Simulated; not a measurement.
Ribbons are cut from the relaxed InAs monolayer (P3m1, bond 2.60 Å, gap on the mesh 0.80 eV); N counts dimer lines (armchair) or zigzag chains, and the edge energy is per length, the mean of both edges over the sheet. Caps count from half an H2 molecule.

The calculation used DFT PBE, scalar-relativistic, plane waves, PAW.

Cutoff 420 eV, Gaussian smearing of 0.05 eV, energies at zero smearing, symmetry of each start kept, collinear spin where a moment is listed.

| start | atoms | k mesh | edge energy (eV/Å) | period (Å) | gap on the mesh (eV) | highest filled level or Fermi level under vacuum (eV) | size of the moment (μB per cell) |
| --- | --- | --- | --- | --- | --- | --- | --- |
| zigzag, N = 3 with H caps* | 8 | 1×1×13 | 0.037 | 4.232 | 1.55 | 4.94 | - |
| zigzag, N = 3 with H caps, edge spins started parallel* | 8 | 1×1×13 | 0.037 | 4.232 | 1.55 | 4.95 | 0.00 |

A dash: not computed, or not clear enough to read.

* ends far from its start.

An odd mesh misses points on the zone edge, so a gap read on it can be too wide.

Edges run without spin may have a lower magnetic state.

Of two of the runs behind this (PBE cell relaxation; inputs of 2 to 8 atoms), the shorter took 2.2 s of wall time and the longer 13 min, on 4 threads of AMD EPYC 9R45 (Zen 5) or Intel Xeon at 2.5 GHz (Skylake/Cascade Lake). The hosts were shared, so the times are rough. The program was a development build.
